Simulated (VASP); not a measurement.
Runs of VASP 6.6.1 on CoH6. All rows change the cell; the cell of one of them follows. The structure is cubic, space group Im-3m (No. 229). The conventional cell has a = 4.487 Å, b = 4.487 Å, c = 4.487 Å, α = 90.00°, β = 90.00°, γ = 90.00°. Co (site symmetry m-3m) is surrounded by 6 H at 1.82 Å. H (site symmetry 4mm) has 1 H at 0.85 Å as nearest neighbours. The cell was built by a generator and needn't be a form met in nature.

```csv
task,cell,k mesh,cutoff (eV),mesh quality,gap on the mesh (eV),pressure (GPa),moment (μB),relaxed volume (Å³/atom),largest force (eV/Å)
relaxation of cell and atoms,"relaxed from: species swapped into the RhF6 type (Im-3m, No. 229)",6 × 6 × 6,600,not flagged,none,-0.1,(b),(c),-
single point,"species swapped into the RhF6 type (Im-3m, No. 229)",12 × 12 × 12,520,not flagged,none,-0.2,1.41,-,0.03
relaxation of cell and atoms,"relaxed from: species swapped into the RhF6 type (Im-3m, No. 229)",12 × 12 × 12,600,not flagged,none,0.0,1.42,(a),-
single point,"species swapped into the RhF6 type (Im-3m, No. 229)",4 × 4 × 4,520,coarse,none,-2.1,2.99,-,0.22
single point,"species swapped into the RhF6 type (Im-3m, No. 229)",6 × 6 × 6,520,not flagged,none,-0.1,1.12,-,-
```

Alike in all rows: level PBE; potentials or basis VASP PAW PBE potentials, release 64 (Co, H); spin collinear, typed start; smearing gaussian 0.1 eV.

**Question.** Estimate the missing entries.

**Answer.** (a) 6.22; (b) 1.14; (c) 6.07.

Caveats: some runs use coarse meshes.

A gap of «none» marks a metal or a gap under the smearing width.

Wall time of the runs with 7 atoms in the input: PBE single point (3 runs), 29 s to 2 min each; PBE cell relaxation (2 runs), 2 to 4.9 min each. They ran on one MPI rank of AMD EPYC 9R14 (Zen 4). Launch command: `mpirun -np 1 vasp_std > vasp.out`. This isn't a like-for-like benchmark. The hosts were shared with other jobs.
